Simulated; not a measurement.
# Transmission past a defect: Mo wire along [111], 4 atoms a period, CO placed on top of one Mo, part 3 of 5

What does the defect do to the conductance?

DFT PBE, plane waves, PAW; relaxation of a wire's period (the session's first sound run).

So far, conductance of the lead as this run defines it (G₀): step 3 (the wire at its relaxed period) 4.13.

### Step 4. Relaxing the junction

This step: DFT PBE, plane waves, PAW; relaxation of a junction in a wire, ends held.

System of this step: Mo wire along [111], 4 atoms a period, CO placed on top of one Mo. The cell holds 38 atoms: 36 Mo, 1 C and 1 O. Cell: a = 11.269 Å, b = 9.380 Å, c = 24.529 Å, α = 90.0°, β = 90.0°, γ = 90.0°. Regions: held atoms, 24 atoms (24 Mo); free atoms, 14 atoms (12 Mo, 1 C and 1 O). Vacuum lies along a and b. The structure's axis is c.

14 atoms at the defect are free to relax, while 24 stay where the perfect wire has them, so that the ends still repeat as a lead. The cutoff is set under the files' recommended one to save time.

input.yaml

```yaml
crystal:
  lattice:
    - [11.269, 0.0, 0.0]
    - [0.0, 9.38, 0.0]
    - [0.0, 0.0, 24.5289040713]
  atoms:
    - { symbol: Mo, position: [0.326138264, 0.500006887, 0.0] }
    - { symbol: Mo, position: [0.499996222, 0.374747849, 0.031606873] }
    - { symbol: Mo, position: [0.499996222, 0.625265925, 0.079504238] }
    - { symbol: Mo, position: [0.67385418, 0.500006887, 0.0] }
    - { symbol: Mo, position: [0.326138264, 0.500006887, 0.111111111] }
    - { symbol: Mo, position: [0.499996222, 0.374747849, 0.142717984] }
    - { symbol: Mo, position: [0.499996222, 0.625265925, 0.190615349] }
    - { symbol: Mo, position: [0.67385418, 0.500006887, 0.111111111] }
    - { symbol: Mo, position: [0.326138264, 0.500006887, 0.222222222] }
    - { symbol: Mo, position: [0.499996222, 0.374747849, 0.253829095] }
    - { symbol: Mo, position: [0.499996222, 0.625265925, 0.30172646] }
    - { symbol: Mo, position: [0.67385418, 0.500006887, 0.222222222] }
    - { symbol: Mo, position: [0.326138264, 0.500006887, 0.333333333] }
    - { symbol: Mo, position: [0.499996222, 0.374747849, 0.364940207] }
    - { symbol: Mo, position: [0.499996222, 0.625265925, 0.412837571] }
    - { symbol: Mo, position: [0.67385418, 0.500006887, 0.333333333] }
    - { symbol: Mo, position: [0.326138264, 0.500006887, 0.444444444] }
    - { symbol: Mo, position: [0.499996222, 0.374747849, 0.476051318] }
    - { symbol: Mo, position: [0.499996222, 0.625265925, 0.523948682] }
    - { symbol: Mo, position: [0.67385418, 0.500006887, 0.444444444] }
    - { symbol: Mo, position: [0.326138264, 0.500006887, 0.555555556] }
    - { symbol: Mo, position: [0.499996222, 0.374747849, 0.587162429] }
    - { symbol: Mo, position: [0.499996222, 0.625265925, 0.635059793] }
    - { symbol: Mo, position: [0.67385418, 0.500006887, 0.555555556] }
    - { symbol: Mo, position: [0.326138264, 0.500006887, 0.666666667] }
    - { symbol: Mo, position: [0.499996222, 0.374747849, 0.69827354] }
    - { symbol: Mo, position: [0.499996222, 0.625265925, 0.746170905] }
    - { symbol: Mo, position: [0.67385418, 0.500006887, 0.666666667] }
    - { symbol: Mo, position: [0.326138264, 0.500006887, 0.777777778] }
    - { symbol: Mo, position: [0.499996222, 0.374747849, 0.809384651] }
    - { symbol: Mo, position: [0.499996222, 0.625265925, 0.857282016] }
    - { symbol: Mo, position: [0.67385418, 0.500006887, 0.777777778] }
    - { symbol: Mo, position: [0.326138264, 0.500006887, 0.888888889] }
    - { symbol: Mo, position: [0.499996222, 0.374747849, 0.920495762] }
    - { symbol: Mo, position: [0.499996222, 0.625265925, 0.968393127] }
    - { symbol: Mo, position: [0.67385418, 0.500006887, 0.888888889] }
    - { symbol: C, position: [0.499989487, 0.870468483, 0.523948682], spin: 0.4 }
    - { symbol: O, position: [0.499986119, 0.993069763, 0.523948682], spin: 0.4 }
magnetization:
  spin_polarized: true
kpoints:
  mp_grid: { grid: [1, 1, 2] }
scf:
  occupations: { method: fermi_dirac, width: 0.1 }
hamiltonian:
  xc: pbe
relax:
  constraints:
    - { sites: [0, 1, 2, 3, 4, 5, 6, 7, 8, 9, 10, 11, 24, 25, 26, 27, 28, 29, 30, 31, 32, 33, 34, 35] }
  f_tol: 0.06
  max_steps: 35
basis:
  ecutwfc: "350 eV"
```

Started as:

```bash
$ dft run input.yaml --threads 4 --pin off --max-ram 16384MiB --backend cpu --events-out ev --progress --plain --runs-dir out
```

Numbers of over 12 decimals in the logs are rounded to 6 here.

Output:

```text
Warning: the atoms were moved onto the symmetric positions of the space group found under crystal.symmetry.tolerance 1.0e-5 (fractional; no operation is sought that the atoms, as they stand in a round, miss by more than twice it, and no atom is moved by as much as it), and the run uses the moved positions. Before a round's move an operation carried an atom to 2.18e-4 Å from where it should land, the largest such dist [...]
[...]
Crystal: 38 atoms, lattice volume = 2592.784 Å³
Basis set: ecut = 350 eV, 38569 PW (Γ), exchange–correlation on 144×120×300 points (8 copies of the dense FFT grid, shifted against one another)
Bands: 309, of which v1, the nominal top of the filled ones, is band 257 counted from 1 (256 counted from 0)
Symmetry: 2 space group operations
[...]
k-points: 2
[...]
Starting moments: Σ|m| = 0.8 μB on 2 of 38 sites
[...]
SCF iter   1: F=—  HF=-179191.210497 eV  |F-HF|=—  |Δ(HF+E_count)|=         —  Δρ=2.42e-2 (↑2.38e-2 ↓2.42e-2)  dr2=1.88e2  dr2_m=1.87e-1  M=0.012 μB ∫|m|=0.119 μB  β_m=0.30  ethr=3.10e-3  ⟨swp⟩=10.0  Hψ=5380  notcnv=0
[...]
spin=Collinear: Resta preconditioning applied to the charge; magnetization (m = ρ↑ − ρ↓) channel mixes plain (no charge-response kernel on spin).
SCF iter   2: F=—  HF=-179170.506046 eV  |F-HF|=—  |Δ(HF+E_count)|=    2.07e1  Δρ=1.70e-2 (↑1.67e-2 ↓1.70e-2)  dr2=7.16e1  dr2_m=9.70e-2  M=0.008 μB ∫|m|=0.101 μB  β_m=0.48  ethr=3.10e-3  ⟨swp⟩=5.5  Hψ=3041  notcnv=0
[...]
SCF iter  23: F=-179158.923552 eV  HF=-179158.923570 eV  |F-HF|=1.85e-5  |Δ(HF+E_count)|=   7.23e-6  Δρ=7.27e-6 (↑7.27e-6 ↓6.98e-6)  dr2=2.23e-5  dr2_m=8.16e-9  M=-0.001 μB ∫|m|=0.003 μB  ethr=1.75e-8  ⟨swp⟩=2.0  Hψ=2859  notcnv=0
WARN: the starting moments were not kept: the SCF closed with an absolute magnetisation of 2.5e-3 μB, where they sum to 0.8 μB in size (2 sites). That is at most 0.1 of that sum. Measured as dr2_m measures the in/out step, that magnetisation stands 4.1e-8 eV from none, at or under the dr2_threshold of 9.0e-5 eV: it is no larger than a step whose dr2_m would equal this threshold. The system may hold no moment; this SC [...]
SCF 1 converged in 23 iterations: F = -179158.923552 eV  dr2 = 2.23e-5
[...]
relax step   1: F+E_penalty+E_count = -179158.92355155 eV  Δ(F+E_penalty+E_count) = +0.000e0 eV  max|allowed force component| = 2.754e0 eV/Å  Δτ_max = 0.0000 Å  (23 SCF iters, dr2 threshold 9.00e-5 eV, accepted)
[...]
Starting moments: Σ|m| = 0.8 μB on 2 of 38 sites; this step starts from the density that it was given
[...]
SCF iter   1: F=—  HF=-179159.281628 eV  |F-HF|=—  |Δ(HF+E_count)|=         —  Δρ=3.69e-3 (↑3.69e-3 ↓3.63e-3)  dr2=1.91e0  dr2_m=1.67e-2  M=0.010 μB ∫|m|=0.045 μB  β_m=0.30  ethr=3.64e-4  ⟨swp⟩=1.5  Hψ=4560  notcnv=0
[...]
spin=Collinear: LDOS preconditioning applied to the charge; magnetization (m = ρ↑ − ρ↓) channel mixes plain (no charge-response kernel on spin).
SCF iter   2: F=—  HF=-179159.253873 eV  |F-HF|=—  |Δ(HF+E_count)|=   2.78e-2  Δρ=2.38e-3 (↑2.38e-3 ↓2.29e-3)  dr2=7.00e-1  dr2_m=9.07e-3  M=0.008 μB ∫|m|=0.035 μB  β_m=0.49  ethr=3.64e-4  ⟨swp⟩=2.0  Hψ=1816  notcnv=0
[...]
SCF iter   7: F=-179159.246279 eV  HF=-179159.246334 eV  |F-HF|=5.46e-5  |Δ(HF+E_count)|=   8.04e-5  Δρ=1.66e-5 (↑1.62e-5 ↓1.66e-5)  dr2=7.50e-5  dr2_m=2.03e-7  M=0.001 μB ∫|m|=0.004 μB  ethr=1.95e-8  ⟨swp⟩=3.0  Hψ=3591  notcnv=0
the starting moments were not kept: the SCF closed with an absolute magnetisation of 3.5e-3 μB, where they sum to 0.8 μB in size (2 sites). That is at most 0.1 of that sum. Measured as dr2_m measures the in/out step, that magnetisation stands 2.0e-7 eV from none, at or under the dr2_threshold of 1.0e-4 eV: it is no larger than a step whose dr2_m would equal this threshold.
SCF 2 converged in 7 iterations: F = -179159.246279 eV  dr2 = 7.50e-5
[...]
relax step   2: F+E_penalty+E_count = -179159.24627891 eV  Δ(F+E_penalty+E_count) = -3.227e-1 eV  max|allowed force component| = 1.260e0 eV/Å  Δτ_max = 0.1916 Å  (7 SCF iters, dr2 threshold 1.00e-4 eV, accepted)
SCF iter   1: F=—  HF=-179159.296262 eV  |F-HF|=—  |Δ(HF+E_count)|=         —  Δρ=1.54e-3 (↑1.36e-3 ↓1.54e-3)  dr2=2.30e-1  dr2_m=3.92e-3  M=0.003 μB ∫|m|=0.021 μB  β_m=0.30  ethr=7.50e-4  ⟨swp⟩=4.0  Hψ=2738  notcnv=0
[...]
SCF iter   6: F=-179159.284549 eV  HF=-179159.284606 eV  |F-HF|=5.68e-5  |Δ(HF+E_count)|=   1.39e-5  Δρ=1.82e-5 (↑1.74e-5 ↓1.82e-5)  dr2=8.70e-5  dr2_m=1.86e-7  M=0.001 μB ∫|m|=0.002 μB  ethr=1.93e-8  ⟨swp⟩=3.0  Hψ=3583  notcnv=0
[...]
SCF 3 converged in 6 iterations: F = -179159.284549 eV  dr2 = 8.70e-5
relax step   3: F+E_penalty+E_count = -179159.28454888 eV  Δ(F+E_penalty+E_count) = -3.827e-2 eV  max|allowed force component| = 2.123e-1 eV/Å  Δτ_max = 0.0878 Å  (6 SCF iters, dr2 threshold 9.92e-5 eV, accepted)
[... from here on, the SCF cycles and remarks between the steps are left out ...]
relax step   4: F+E_penalty+E_count = -179159.30008587 eV  Δ(F+E_penalty+E_count) = -1.554e-2 eV  max|allowed force component| = 1.689e-1 eV/Å  Δτ_max = 0.0910 Å  (11 SCF iters, accepted)
relax step   5: F+E_penalty+E_count = -179159.30708568 eV  Δ(F+E_penalty+E_count) = -7.000e-3 eV  max|allowed force component| = 3.880e-1 eV/Å  Δτ_max = 0.1950 Å  (13 SCF iters, accepted)
relax step   6: F+E_penalty+E_count = -179159.30598574 eV  Δ(F+E_penalty+E_count) = +1.100e-3 eV  max|allowed force component| = 1.803e-1 eV/Å  Δτ_max = 0.0981 Å  (6 SCF iters, dr2 threshold 9.52e-5 eV, rejected (line search))
relax step   7: F+E_penalty+E_count = -179159.31062787 eV  Δ(F+E_penalty+E_count) = -3.542e-3 eV  max|allowed force component| = 5.190e-2 eV/Å  Δτ_max = 0.0469 Å  (10 SCF iters, accepted)
relax step   8: F+E_penalty+E_count = -179159.31290641 eV  Δ(F+E_penalty+E_count) = -2.279e-3 eV  max|allowed force component| = 3.794e-2 eV/Å  Δτ_max = 0.0975 Å  (11 SCF iters, accepted)
relax step   9: F+E_penalty+E_count = -179159.31507635 eV  Δ(F+E_penalty+E_count) = -2.170e-3 eV  max|allowed force component| = 9.472e-2 eV/Å  Δτ_max = 0.1485 Å  (11 SCF iters, accepted)
relax step  10: F+E_penalty+E_count = -179159.31644954 eV  Δ(F+E_penalty+E_count) = -1.373e-3 eV  max|allowed force component| = 1.956e-1 eV/Å  Δτ_max = 0.1954 Å  (8 SCF iters, dr2 threshold 4.79e-6 eV, accepted)
[...]
relax step  15: F+E_penalty+E_count = -179159.34626127 eV  Δ(F+E_penalty+E_count) = -7.682e-3 eV  max|allowed force component| = 1.386e-1 eV/Å  Δτ_max = 0.0546 Å  (6 SCF iters, dr2 threshold 2.26e-5 eV, accepted)
relax step  16: F+E_penalty+E_count = -179159.35497431 eV  Δ(F+E_penalty+E_count) = -8.713e-3 eV  max|allowed force component| = 1.992e-1 eV/Å  Δτ_max = 0.1192 Å  (8 SCF iters, dr2 threshold 5.14e-6 eV, accepted)
relax step  17: F+E_penalty+E_count = -179159.36916334 eV  Δ(F+E_penalty+E_count) = -1.419e-2 eV  max|allowed force component| = 3.886e-1 eV/Å  Δτ_max = 0.1951 Å  (8 SCF iters, dr2 threshold 1.06e-5 eV, accepted)
relax step  18: F+E_penalty+E_count = -179159.38121046 eV  Δ(F+E_penalty+E_count) = -1.205e-2 eV  max|allowed force component| = 3.974e-1 eV/Å  Δτ_max = 0.1965 Å  (7 SCF iters, dr2 threshold 1.00e-4 eV, accepted)
relax step  19: F+E_penalty+E_count = -179159.38454313 eV  Δ(F+E_penalty+E_count) = -3.333e-3 eV  max|allowed force component| = 7.408e-2 eV/Å  Δτ_max = 0.0666 Å  (6 SCF iters, dr2 threshold 1.00e-4 eV, accepted)
relax step  20: F+E_penalty+E_count = -179159.38514556 eV  Δ(F+E_penalty+E_count) = -6.024e-4 eV  max|allowed force component| = 6.213e-2 eV/Å  Δτ_max = 0.0099 Å  (8 SCF iters, accepted)
SCF iter   1: F=—  HF=-179159.385872 eV  |F-HF|=—  |Δ(HF+E_count)|=         —  Δρ=1.44e-4 (↑1.23e-4 ↓1.44e-4)  dr2=1.92e-3  dr2_m=5.31e-5  M=-0.000 μB ∫|m|=0.002 μB  β_m=0.65  ethr=8.67e-6  ⟨swp⟩=3.0  Hψ=1910  notcnv=0
[...]
SCF iter   7: F=-179159.385606 eV  HF=-179159.385606 eV  |F-HF|=5.16e-8  |Δ(HF+E_count)|=   8.77e-8  Δρ=5.44e-7 (↑5.44e-7 ↓5.40e-7)  dr2=7.57e-8  dr2_m=1.34e-10  M=0.000 μB ∫|m|=0.000 μB  ethr=1.95e-11  ⟨swp⟩=2.5  Hψ=4102  notcnv=0
[...]
SCF 21 converged in 7 iterations: F = -179159.385606 eV  dr2 = 7.57e-8
relax step  21: F+E_penalty+E_count = -179159.38560599 eV  Δ(F+E_penalty+E_count) = -4.604e-4 eV  max|allowed force component| = 1.469e-2 eV/Å  Δτ_max = 0.0105 Å  (7 SCF iters, accepted)
SCF converged after 7 iterations
Magnetization: 0.0000 μB (257.0000 up, 257.0000 down)
Absolute magnetization: 0.0002 μB (∫|ρ↑−ρ↓|, with the PAW one-centre terms)
[...]
Per-site moments (μB) at R_I (Å): [(-1.9131792436294254e-7, 0.995144), (2.5383868866291954e-7, 0.995144), (7.657517549104745e-7, 0.995144), (-1.913179242964046e-7, 0.995144), (-1.3546705428674676e-6, 0.995144), (1.1248700613517463e-6, 0.995144), (-2.0057419830838817e-6, 0.995144), (-1.3546705429036658e-6, 0.995144), (2.544726009095221e-6, 0.995144), (-1.6219686084643671e-6, 0.995144), (1.0515379064612042e-6, 0.997197 [...]
Free energy (F): -179159.385606 eV
[...]
Internal energy: -179157.987104 eV  (E = F + TS)
E sigma→0 (E₀):  -179158.686355 eV
Entropy (-TS):   -1.398502 eV (-36.803 meV/atom)
Fermi energy:    1.703062 eV
[...]
--- Forces (eV/Å), atoms counted from 1 ---
  atom   1  Mo    -0.01701401     0.00619112     0.00327675
  atom   2  Mo     0.00000000    -0.14499914     0.06731159
  atom   3  Mo     0.00000000     0.15538880    -0.04963410
  atom   4  Mo     0.01701401     0.00619112     0.00327675
  atom   5  Mo    -0.01500884    -0.01985644     0.01228189
  atom   6  Mo     0.00000000    -0.11957166     0.06964395
  atom   7  Mo     0.00000000     0.17757678    -0.01191484
  atom   8  Mo     0.01500884    -0.01985644     0.01228189
  atom   9  Mo     0.01552799    -0.00828872     0.00906253
  atom  10  Mo     0.00000000    -0.02706932     0.15076757
  atom  11  Mo     0.00000000    -0.11075792    -0.08377385
  atom  12  Mo    -0.01552799    -0.00828872     0.00906253
  atom  13  Mo    -0.00199568    -0.00027933     0.00341600
  atom  14  Mo     0.00000000     0.00218348    -0.00171488
  atom  15  Mo     0.00000000     0.00349307    -0.00135480
  atom  16  Mo     0.00199568    -0.00027933     0.00341600
  atom  17  Mo     0.00311436    -0.00386408    -0.00246061
  atom  18  Mo     0.00000000     0.00603079     0.00219926
  atom  19  Mo     0.00000000     0.00623103    -0.00541489
  atom  20  Mo    -0.00311436    -0.00386408    -0.00246061
  atom  21  Mo     0.00146908     0.00721782    -0.00432840
  atom  22  Mo     0.00000000     0.00018264    -0.00025125
  atom  23  Mo     0.00000000    -0.00106436     0.00066236
  atom  24  Mo    -0.00146908     0.00721782    -0.00432840
  atom  25  Mo    -0.03915206     0.05259118    -0.10627042
  atom  26  Mo     0.00000000    -0.11825759     0.08714292
  atom  27  Mo     0.00000000     0.16993500    -0.05852617
  atom  28  Mo     0.03915206     0.05259118    -0.10627042
  atom  29  Mo    -0.01364316    -0.02499122    -0.01594145
  atom  30  Mo     0.00000000    -0.13360507     0.08572016
  atom  31  Mo     0.00000000     0.13136000    -0.06020919
  atom  32  Mo     0.01364316    -0.02499122    -0.01594145
  atom  33  Mo    -0.01993370     0.00797828     0.00862048
  atom  34  Mo     0.00000000    -0.14793302     0.05564951
  atom  35  Mo     0.00000000     0.13767789    -0.06961311
  atom  36  Mo     0.01993370     0.00797828     0.00862048
  atom  37  C      0.00000000    -0.01468680    -0.00274962
  atom  38  O      0.00000000    -0.00535356     0.01074670
  max |Σ_I F_I| component: 1.58e-4 eV/Å
--- Relaxed structure (21 steps of the walk, 20 accepted, 0 SCFs on fresh bases) ---
  F+E_penalty+E_count = -179159.38560599 eV   max|allowed force component| = 1.469e-2 eV/Å
  atoms:
    - { symbol: Mo, position: [0.326138, 0.500007, 0.0] }
    - { symbol: Mo, position: [0.499996, 0.374747849, 0.031606873] }
    - { symbol: Mo, position: [0.499996, 0.625265925, 0.079504238] }
    - { symbol: Mo, position: [0.673854, 0.500007, 0.0] }
    - { symbol: Mo, position: [0.326138, 0.500007, 0.111111111] }
    - { symbol: Mo, position: [0.499996, 0.374747849, 0.142717984] }
    - { symbol: Mo, position: [0.499996, 0.625265925, 0.190615349] }
    - { symbol: Mo, position: [0.673854, 0.500007, 0.111111111] }
    - { symbol: Mo, position: [0.326138, 0.500007, 0.222222222] }
    - { symbol: Mo, position: [0.499996, 0.374747849, 0.253829095] }
    - { symbol: Mo, position: [0.499996, 0.625265925, 0.301726] }
    - { symbol: Mo, position: [0.673854, 0.500007, 0.222222222] }
    - { symbol: Mo, position: [0.327297, 0.499090, 0.334742] }
    - { symbol: Mo, position: [0.499996, 0.369969, 0.365116] }
    - { symbol: Mo, position: [0.499996, 0.628089, 0.413937] }
    - { symbol: Mo, position: [0.672694, 0.499090, 0.334742] }
    - { symbol: Mo, position: [0.325989, 0.491037, 0.445073] }
    - { symbol: Mo, position: [0.499996, 0.370555, 0.476265] }
    - { symbol: Mo, position: [0.499996, 0.628649, 0.524004] }
    - { symbol: Mo, position: [0.674002, 0.491037, 0.445073] }
    - { symbol: Mo, position: [0.324712, 0.496237, 0.556580] }
    - { symbol: Mo, position: [0.499996, 0.372415, 0.587989] }
    - { symbol: Mo, position: [0.499996, 0.627812, 0.635520] }
    - { symbol: Mo, position: [0.675279, 0.496237, 0.556580] }
    - { symbol: Mo, position: [0.326138, 0.500007, 0.666667] }
    - { symbol: Mo, position: [0.499996, 0.374747849, 0.69827354] }
    - { symbol: Mo, position: [0.499996, 0.625265925, 0.746170905] }
    - { symbol: Mo, position: [0.673854, 0.500007, 0.666667] }
    - { symbol: Mo, position: [0.326138, 0.500007, 0.777777778] }
    - { symbol: Mo, position: [0.499996, 0.374747849, 0.809385] }
    - { symbol: Mo, position: [0.499996, 0.625265925, 0.857282] }
    - { symbol: Mo, position: [0.673854, 0.500007, 0.777777778] }
    - { symbol: Mo, position: [0.326138, 0.500007, 0.888889] }
    - { symbol: Mo, position: [0.499996, 0.374747849, 0.920495762] }
    - { symbol: Mo, position: [0.499996, 0.625265925, 0.968393127] }
    - { symbol: Mo, position: [0.673854, 0.500007, 0.888889] }
    - { symbol: C, position: [0.499996, 0.805474, 0.475341] }
    - { symbol: O, position: [0.499996, 0.883913, 0.436311] }
```

Run time: 25 min. Hardware: 4 threads of Arm Neoverse V2, shared host; peak memory 8 GiB; 1.6 h of CPU time.

The steps of the relaxation:

```csv
step,energy less that of the first step (eV),largest force component (eV/Å)
1,0.0000,2.7536
2,-0.3227,1.2597
3,-0.3610,0.2123
4,-0.3765,0.1689
5,-0.3835,0.3880
6,-0.3824,0.1803
7,-0.3871,0.0519
8,-0.3894,0.0379
9,-0.3915,0.0947
10,-0.3929,0.1956
11,-0.3963,0.3666
12,-0.4024,0.4168
13,-0.4061,0.4770
14,-0.4150,0.2679
15,-0.4227,0.1386
16,-0.4314,0.1992
17,-0.4456,0.3886
18,-0.4577,0.3974
19,-0.4610,0.0741
20,-0.4616,0.0621
21,-0.4621,0.0147
```

Relaxation step 6 was tried and not accepted.

The run keeps the 2 symmetry operations that it works with, so distortions that break them were not tested.

The atoms that moved most (Å):

```csv
atom,dx,dy,dz,length
O38,0.000,-1.024,-2.150,2.381
C37,0.000,-0.610,-1.192,1.339
Mo17,-0.002,-0.084,0.015,0.086
Mo20,0.002,-0.084,0.015,0.086
Mo21,-0.016,-0.035,0.025,0.046
Mo24,0.016,-0.035,0.025,0.046
Mo14,0.000,-0.045,0.004,0.045
Mo18,0.000,-0.039,0.005,0.040
```

This step gave:

| Item | Value |
| --- | --- |
| energy at zero smearing | -179158.6864 eV |

The largest force component on a free atom ends at 0.015 eV/Å, under the limit of 0.06. C ends nearest to O at 1.21 Å, Mo at 2.04 Å and Mo at 2.24 Å.

(Part 3 of 5 ends here.)

[Logs are printed without paths, hosts, clocks, repeated set-up lines and the standing remarks that a program may print on its own settings, such as how far it seeks lower states.]

[Hosts, paths, dates, database ids (printed as entryN), source tags and the programs' standing remarks are cut or masked in the printed files.]
